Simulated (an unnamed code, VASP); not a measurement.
# Ga31P32 (V_Ga) in two plane-wave programs, part 2 of 2

One calculation is typed for both programs; each brings its own data sets. How far apart do they land? The cell is taken from a series of runs on this material, whose earlier steps may have relaxed, scaled, displaced or heated it; both programs get it as it stands.

VASP 6.6.1 and the unnamed code.

So far. Step 3 (VASP: single point, PBE, pair 1): The run ends at a pressure of 0.84 GPa, with forces up to 0.20 eV/Å.

## Step 4: Differences

Known differences besides the potentials themselves: VASP starts from the moments at which the unnamed code ended; the cutoff is 420 eV in the unnamed code and 400 eV in VASP (PREC = Accurate, projectors in real space); site moments are counted in spheres of each program's own size. Total energies have different zeros and are not compared.

The two programs side by side:

```tsv
quantity	unnamed code	VASP	difference
total moment, fixed by the input (μB)	2.00	2.00	0.00
moment on P46 (μB)	0.23	0.21	+0.02
moment on P56 (μB)	0.22	0.21	+0.01
moment on P53 (μB)	0.14	0.13	+0.01
```

Forces on 10 of the 63 atoms, those with the largest forces and the largest differences (eV/Å; atoms numbered as in POSCAR):

```tsv
atom	unnamed code x, y, z	VASP x, y, z
Ga8	0.009, 0.063, -0.013	0.014, 0.057, -0.018
Ga9	-0.004, -0.005, -0.155	-0.005, -0.006, -0.156
Ga11	0.015, 0.011, -0.115	0.021, 0.017, -0.107
Ga15	0.054, -0.031, -0.187	0.055, -0.031, -0.190
Ga16	0.054, 0.157, 0.015	0.055, 0.160, 0.017
Ga26	0.158, 0.049, 0.009	0.161, 0.050, 0.012
Ga27	-0.034, 0.049, -0.176	-0.035, 0.050, -0.179
Ga30	-0.011, -0.005, -0.042	-0.016, -0.010, -0.034
P35	-0.041, -0.066, 0.125	-0.042, -0.067, 0.127
P53	-0.058, -0.046, 0.117	-0.058, -0.046, 0.116
```

The forces differ by 2.3 meV/Å r.m.s., which is 5.2 % of the r.m.s. force of 0.043 eV/Å (both taken over all components). The cell carries a charge of -1 e against a uniform background, so its pressure also hangs on how the neutralising background is counted, and in a defect's cell a gap may be the spacing between its levels.

## Step 5: unnamed code: single point, PBE, pair 2

With cell and atoms fixed, the geometry can't cause a difference; cores, projectors, grids and the points listed under the comparison can.

The cell is taken from a series of runs on this material, whose earlier steps may have relaxed, scaled, displaced or heated it; both programs get it as it stands.

input.yaml reads:

```yaml
crystal:
  lattice:
    - [11.01196805, 0.0, 0.0]
    - [0.0, 0.0, -11.01196805]
    - [0.0, 11.01196805, 0.0]
  atoms:
    - { symbol: Ga, position: [0.000122991, -0.00032440655, -8.952182e-05] }
    - { symbol: Ga, position: [-0.00022312398, 0.25038682956, 0.25078763448] }
    - { symbol: Ga, position: [0.25104082074, -0.00048082316, 0.25075031049] }
    - { symbol: Ga, position: [0.25109625863, 0.25038912675, -0.00043025124] }
    - { symbol: P, position: [0.12537482955, 0.12493639412, 0.37508402279] }
    - { symbol: P, position: [0.12492613599, 0.37462404718, 0.12466653683] }
    - { symbol: P, position: [0.37540517624, 0.12505206638, 0.12524368192] }
    - { symbol: P, position: [0.37992292592, 0.38125307273, 0.38005644589] }
    - { symbol: Ga, position: [3.816571e-05, -0.00013796488, 0.50003365644] }
    - { symbol: Ga, position: [0.00031454062, 0.25004105606, 0.74940681875] }
    - { symbol: Ga, position: [0.25120603384, 0.0002138728, 0.74890989258] }
    - { symbol: Ga, position: [0.25392332796, 0.2538407088, 0.49637098549] }
    - { symbol: P, position: [0.12546993635, 0.12470157862, 0.87476156571] }
    - { symbol: P, position: [0.12593541944, 0.37493904634, 0.62481224795] }
    - { symbol: P, position: [0.3758362619, 0.12635699628, 0.62465655687] }
    - { symbol: P, position: [0.37560200386, 0.37482053626, 0.87361515495] }
    - { symbol: Ga, position: [4.87847e-05, 0.49948861992, -0.00015331713] }
    - { symbol: Ga, position: [0.00018176027, 0.749264461, 0.25052906581] }
    - { symbol: Ga, position: [0.25314212036, 0.49583140841, 0.25301828641] }
    - { symbol: Ga, position: [0.25085976235, 0.74917495236, 1.266168e-05] }
    - { symbol: P, position: [0.12586277923, 0.62464533324, 0.3748833195] }
    - { symbol: P, position: [0.12530836725, 0.87475366107, 0.12503049161] }
    - { symbol: P, position: [0.37516017832, 0.62458798789, 0.12578295222] }
    - { symbol: P, position: [0.3753800728, 0.8735149158, 0.37511998526] }
    - { symbol: Ga, position: [-6.962418e-05, 0.49978261592, 0.49981607155] }
    - { symbol: Ga, position: [-0.00026304594, 0.74899242679, 0.74907328197] }
    - { symbol: Ga, position: [0.25341094891, 0.50342300714, 0.74662036481] }
    - { symbol: Ga, position: [0.2533660337, 0.74610845138, 0.50360238812] }
    - { symbol: P, position: [0.12491790349, 0.62477022914, 0.87494948057] }
    - { symbol: P, position: [0.1250980878, 0.87490565642, 0.62473782211] }
    - { symbol: P, position: [0.37944408257, 0.61918319605, 0.61939065297] }
    - { symbol: P, position: [0.37538025535, 0.87466378272, 0.87453639006] }
    - { symbol: Ga, position: [0.50028362161, -0.00014414413, -0.00016358057] }
    - { symbol: Ga, position: [0.49667243858, 0.25402379791, 0.25400299938] }
    - { symbol: Ga, position: [0.74909640348, 0.00022448366, 0.25093691497] }
    - { symbol: Ga, position: [0.74948791542, 0.2501146618, 0.0001712093] }
    - { symbol: P, position: [0.62488170402, 0.12635880385, 0.37566947396] }
    - { symbol: P, position: [0.62498120167, 0.37504974361, 0.12587656116] }
    - { symbol: P, position: [0.87490818756, 0.12472829838, 0.12520187166] }
    - { symbol: P, position: [0.87388506173, 0.37480671751, 0.37533424977] }
    - { symbol: Ga, position: [0.50000376864, -0.00017866003, 0.49982353053] }
    - { symbol: Ga, position: [0.50544208729, 0.25436056936, 0.74553192843] }
    - { symbol: Ga, position: [0.74936361509, -0.0006956106, 0.74917017294] }
    - { symbol: Ga, position: [0.74592791193, 0.25428248172, 0.50525740573] }
    - { symbol: P, position: [0.62494603333, 0.12472305957, 0.87470129921] }
    - { symbol: P, position: [0.61784343921, 0.38267739359, 0.61745803994] }
    - { symbol: P, position: [0.8749485611, 0.12465723186, 0.62479442139] }
    - { symbol: P, position: [0.87526664628, 0.37458121886, 0.87511850746] }
    - { symbol: Ga, position: [0.5000023499, 0.49978401184, -0.00024502654] }
    - { symbol: Ga, position: [0.50397904033, 0.74590860376, 0.25340356571] }
    - { symbol: Ga, position: [0.74683975494, 0.50362124378, 0.25335542008] }
    - { symbol: Ga, position: [0.74921860695, 0.7489548801, -0.00050458242] }
    - { symbol: P, position: [0.61953984288, 0.61893917037, 0.37973691562] }
    - { symbol: P, position: [0.62489972005, 0.87482727046, 0.12493316554] }
    - { symbol: P, position: [0.8751228303, 0.62478946091, 0.12467579173] }
    - { symbol: P, position: [0.87478580436, 0.87477793919, 0.37510756725] }
    - { symbol: Ga, position: [0.49663186658, 0.74542539101, 0.74598857624] }
    - { symbol: Ga, position: [0.74624610966, 0.49415752545, 0.74591889535] }
    - { symbol: Ga, position: [0.74634055467, 0.74547624486, 0.49618756669] }
    - { symbol: P, position: [0.6250880566, 0.62405045077, 0.87353155061] }
    - { symbol: P, position: [0.62472847294, 0.87335414003, 0.62444871554] }
    - { symbol: P, position: [0.87382089003, 0.6241363154, 0.62488391904] }
    - { symbol: P, position: [0.87488195107, 0.8745397282, 0.8747107886] }
  host:
    repeats: [2, 2, 2]
    atoms:
      - { symbol: Ga, position: [0.0, 0.0, 0.0] }
      - { symbol: Ga, position: [0.0, 0.5, 0.5] }
      # ... 6 more atoms of the perfect host
total_charge: -1
basis:
  ecutwfc: 420
  xc_grid: 2
hamiltonian:
  xc: pbe
kpoints:
  mp_grid: { grid: [1, 1, 1] }
magnetization:
  spin_polarized: true
  initial_magnetization: 2
  spin_locking: { lock_magnetization: hard }
scf:
  occupations: { method: fermi_dirac, width: 0.01 }
  max_iter: 60
output:
  forces: true
  charged_corrections:
    epsilon: 10.63
    static_epsilon: 12.86
    defect_position: [0.5, 0.5, 0.5]
checkpoint:
  read: "../qm1_M2.relax_smeared.run"
  write: "../ccm1.qm1_M2.l0.5.run"
  compress: false
  write_wavefunctions: false
  write_every: 100000
```

On the command line:

```sh
$ dft run input.yaml --threads 8 --pin off --max-ram 14131MiB --backend cpu --events-out ev --progress --plain --runs-dir out
```

Numbers of over 12 decimals in the logs are rounded to 6 here.

Log:

```text
[...]
Crystal: 63 atoms, lattice volume = 1335.349 Å³
Basis set: ecut = 420 eV, 26001 PW (Γ), exchange–correlation on 150×150×150 points (8 copies of the dense FFT grid, shifted against one another)
Bands: 346, of which v1, the nominal top of the filled ones, is band 282 counted from 1 (281 counted from 0)
Symmetry: 1 space group operations
[...]
k-points: 1
[...]
atom  60  P     -0.01363422    -0.01000698     0.00805401
  atom  61  P     -0.01096712    -0.01134160     0.00871927
  atom  62  P     -0.01085669    -0.01341793     0.00659408
  atom  63  P      0.00336295     0.00281684    -0.00571619
  max |Σ_I F_I| component: 1.44e-5 eV/Å
[...]
E_corr1          = +0.174513  (monopole, q²α_M/2εL)
[...]
--- Band table (eV) ---
  k-point 0 ↑: bands = [... 278 lower, 6.1203, 6.1638, 6.6761, 6.6793, 6.7180, 8.1043, 8.1053, 8.1073, ... 60 higher]
  k-point 0 ↓: bands = [... 278 lower, 6.2772, 6.2786, 6.8642, 6.8760, 6.8863, 8.1219, 8.1227, 8.1240, ... 60 higher]
```

Wall time 44 s (8 threads of Arm Neoverse N1, shared host); peak memory 2.7 GiB.

## Step 6: VASP: single point, PBE, pair 2

The same cell, functional, mesh and smearing now go to VASP, with its own data sets.

INCAR reads:

```
SYSTEM = Ga31P32
PREC = Accurate
ENCUT = 400
EDIFF = 1E-06
NELM = 200
ISMEAR = -1
SIGMA = 0.01
LREAL = Auto
ALGO = Normal
GGA = PE
NELECT = 564
NBANDS = 328
ISPIN = 2
MAGMOM = 0 0 0 0 0 0 0 0 0 0 0 0 0 0 0 0 0 0 0 0 0 0 0 0 0 0 0 0 0 0 0 0.03 0.03 0.03 0.15 0.02 0.01 0.01 0.01 0.01 0.02 0.01 0.01 0.03 0.03 0.15 0.03 0.01 0.01 0.02 0.01 0.03 0.1 0.03 0.02 0.15 0.03 0.03 0.03 0.01 0.01 0.01 0.02
LORBIT = 11
LWAVE = .FALSE.
LCHARG = .FALSE.
ISIF = 2
NUPDOWN = 2
LASPH = .TRUE.
GGA_COMPAT = .FALSE.
NCORE = 2
```

POSCAR reads:

```
Ga31P32
1.0
   11.0119680541      0.0000000000      0.0000000000
    0.0000000000      0.0000000000    -11.0119680541
    0.0000000000     11.0119680541      0.0000000000
Ga P
31 32
Direct
    0.0001229910      0.9996755934      0.9999104782
    0.9997768760      0.2503868296      0.2507876345
    0.2510408207      0.9995191768      0.2507503105
    0.2510962586      0.2503891268      0.9995697488
    0.0000381657      0.9998620351      0.5000336564
    0.0003145406      0.2500410561      0.7494068188
    0.2512060338      0.0002138728      0.7489098926
    0.2539233280      0.2538407088      0.4963709855
    0.0000487847      0.4994886199      0.9998466829
    0.0001817603      0.7492644610      0.2505290658
    0.2531421204      0.4958314084      0.2530182864
    0.2508597623      0.7491749524      0.0000126617
    0.9999303758      0.4997826159      0.4998160716
    0.9997369541      0.7489924268      0.7490732820
    0.2534109489      0.5034230071      0.7466203648
    0.2533660337      0.7461084514      0.5036023881
    0.5002836216      0.9998558559      0.9998364194
    0.4966724386      0.2540237979      0.2540029994
    0.7490964035      0.0002244837      0.2509369150
    0.7494879154      0.2501146618      0.0001712093
    0.5000037686      0.9998213400      0.4998235305
    0.5054420873      0.2543605694      0.7455319284
    0.7493636151      0.9993043894      0.7491701729
    0.7459279119      0.2542824817      0.5052574057
    0.5000023499      0.4997840118      0.9997549735
    0.5039790403      0.7459086038      0.2534035657
    0.7468397549      0.5036212438      0.2533554201
    0.7492186070      0.7489548801      0.9994954176
    0.4966318666      0.7454253910      0.7459885762
    0.7462461097      0.4941575254      0.7459188954
    0.7463405547      0.7454762449      0.4961875667
    0.1253748295      0.1249363941      0.3750840228
    0.1249261360      0.3746240472      0.1246665368
    0.3754051762      0.1250520664      0.1252436819
    0.3799229259      0.3812530727      0.3800564459
    0.1254699363      0.1247015786      0.8747615657
    0.1259354194      0.3749390463      0.6248122479
    0.3758362619      0.1263569963      0.6246565569
    0.3756020039      0.3748205363      0.8736151550
    0.1258627792      0.6246453332      0.3748833195
    0.1253083672      0.8747536611      0.1250304916
    0.3751601783      0.6245879879      0.1257829522
    0.3753800728      0.8735149158      0.3751199853
    0.1249179035      0.6247702291      0.8749494806
    0.1250980878      0.8749056564      0.6247378221
    0.3794440826      0.6191831961      0.6193906530
    0.3753802553      0.8746637827      0.8745363901
    0.6248817040      0.1263588038      0.3756694740
    0.6249812017      0.3750497436      0.1258765612
    0.8749081876      0.1247282984      0.1252018717
    0.8738850617      0.3748067175      0.3753342498
    0.6249460333      0.1247230596      0.8747012992
    0.6178434392      0.3826773936      0.6174580399
    0.8749485611      0.1246572319      0.6247944214
    0.8752666463      0.3745812189      0.8751185075
    0.6195398429      0.6189391704      0.3797369156
    0.6248997201      0.8748272705      0.1249331655
    0.8751228303      0.6247894609      0.1246757917
    0.8747858044      0.8747779392      0.3751075673
    0.6250880566      0.6240504508      0.8735315506
    0.6247284729      0.8733541400      0.6244487155
    0.8738208900      0.6241363154      0.6248839190
    0.8748819511      0.8745397282      0.8747107886
```

KPOINTS reads:

```
Automatic mesh
0
Gamma
1 1 1
0 0 0
```

PAW data sets: Ga_d and P (PBE family, release 64).

On the command line:

```sh
$ mpirun -np 8 vasp_gam
```

Log:

```text
[... set-up lines as in an earlier step ...]
 entering main loop
       N       E                     dE             d eps       ncg     rms          rms(c)
DAV:   1     0.916333439289E+04    0.91633E+04   -0.19739E+05  1408   0.252E+03
DAV:   2     0.215814768071E+04   -0.70052E+04   -0.67839E+04  1320   0.712E+02
DAV:   3     0.268138297155E+02   -0.21313E+04   -0.20014E+04  1648   0.247E+02
DAV:   4    -0.265337091689E+03   -0.29215E+03   -0.28260E+03  1616   0.878E+01
DAV:   5    -0.284500653512E+03   -0.19164E+02   -0.19029E+02  1960   0.245E+01BRMIX: very serious problems
 the old and the new charge density differ
 old charge density:   563.00000 new  564.00003
    0.241E+01
DAV:   6    -0.276687709741E+03    0.78129E+01   -0.21151E+01  1808   0.167E+01    0.143E+01
DAV:   7    -0.276107841722E+03    0.57987E+00   -0.11760E+01  1544   0.674E+00    0.539E+00
DAV:   8    -0.276012798182E+03    0.95044E-01   -0.17669E+00  1512   0.848E+00    0.278E+00
DAV:   9    -0.276158450075E+03   -0.14565E+00   -0.92737E-01  1568   0.226E+00    0.178E+00
[...]
DAV:  21    -0.276107929227E+03   -0.25521E-05   -0.13759E-05  1368   0.140E-02    0.154E-02
DAV:  22    -0.276107932208E+03   -0.29816E-05   -0.17883E-05  1280   0.205E-02    0.102E-02
DAV:  23    -0.276107932201E+03    0.74360E-08   -0.94266E-06  1296   0.103E-02
   1 F= -.27610793E+03 E0= -.27609960E+03  d E =-.166627E-01  mag=     2.0000
```

From OUTCAR (step 6):

```text
  FREE ENERGIE OF THE ION-ELECTRON SYSTEM (eV)
  ---------------------------------------------------
  free  energy   TOTEN  =      -276.1079322007 eV

  energy  without entropy=     -276.0912695056  energy(sigma->0) =     -276.09960085

 magnetization (x)
# of ion       s       p       d       tot
------------------------------------------
    1       -0.001   0.001   0.002   0.002
    2       -0.001   0.000   0.002   0.001
    3       -0.001  -0.000   0.002   0.001
    4       -0.001   0.000   0.002   0.001
    5       -0.002   0.005   0.004   0.007
    6       -0.001   0.000   0.002   0.001
    7       -0.001   0.000   0.002   0.001
    8       -0.001   0.004   0.005   0.008
    9       -0.002   0.004   0.004   0.006
   10       -0.001  -0.000   0.002   0.001
   11       -0.001   0.002   0.004   0.004
   12       -0.001  -0.000   0.002   0.001
   13       -0.000  -0.001   0.001   0.000
[...]
--------------------------------------------------
tot          0.031   0.989   0.091   1.111

[... 1 part as in an earlier step ...]
```

The run ends at a pressure of 0.77 GPa, with forces up to 0.098 eV/Å.

## Step 7: Side by side

The two programs side by side:

```tsv
quantity	unnamed code	VASP	difference
total moment, fixed by the input (μB)	2.00	2.00	0.00
moment on P46 (μB)	0.15	0.14	+0.01
moment on P35 (μB)	0.15	0.14	+0.01
moment on P56 (μB)	0.15	0.14	+0.01
moment on P53 (μB)	0.10	0.09	+0.01
```

Forces on 10 of the 63 atoms, those with the largest forces and the largest differences (eV/Å; atoms numbered as in POSCAR):

```tsv
atom	unnamed code x, y, z	VASP x, y, z
Ga8	-0.021, 0.086, 0.027	-0.016, 0.080, 0.023
Ga15	-0.027, 0.028, 0.096	-0.023, 0.024, 0.091
Ga18	0.085, -0.021, 0.026	0.080, -0.017, 0.022
Ga22	-0.071, 0.026, 0.028	-0.061, 0.021, 0.023
Ga24	0.027, -0.071, 0.028	0.022, -0.060, 0.023
Ga26	-0.085, -0.026, -0.024	-0.077, -0.022, -0.018
Ga27	0.028, -0.025, 0.098	0.024, -0.021, 0.092
Ga29	0.085, 0.025, -0.023	0.080, 0.021, -0.018
Ga30	0.025, 0.024, -0.063	0.019, 0.019, -0.052
Ga31	0.026, 0.084, -0.022	0.023, 0.077, -0.018
```

The forces differ by 2.9 meV/Å r.m.s., which is 12.6 % of the r.m.s. force of 0.023 eV/Å (both taken over all components). The cell carries a charge of -1 e against a uniform background, so its pressure also hangs on how the neutralising background is counted, and in a defect's cell a gap may be the spacing between its levels.

## Step 8: Outcome

```yaml
r_m_s_force_difference_single_point_pbe_pair_1: 2.3 meV/Å
difference_in_moment_on_p46_single_point_pbe_pair_2: 0.010 μB
```

What this shows: The r.m.s. force difference is 2.3 meV/Å (single point, PBE, pair 1), within the 12 meV/Å picked in this series as the mark of a large difference. Such differences can come from data sets, numerical settings and the points named under the comparisons, not from the functional's error against experiment.

[Lines on the potential files, build, host, timing and source positions are cut from VASP's logs without a mark.]

[Logs are printed without paths, hosts, clocks, repeated set-up lines and the standing remarks that a program may print on its own settings, such as how far it seeks lower states.]

[Hosts, paths, dates, database ids (printed as entryN), source tags and the programs' standing remarks are cut or masked in the printed files.]

[VASP runs that did not converge can be left out without a line of their own.]
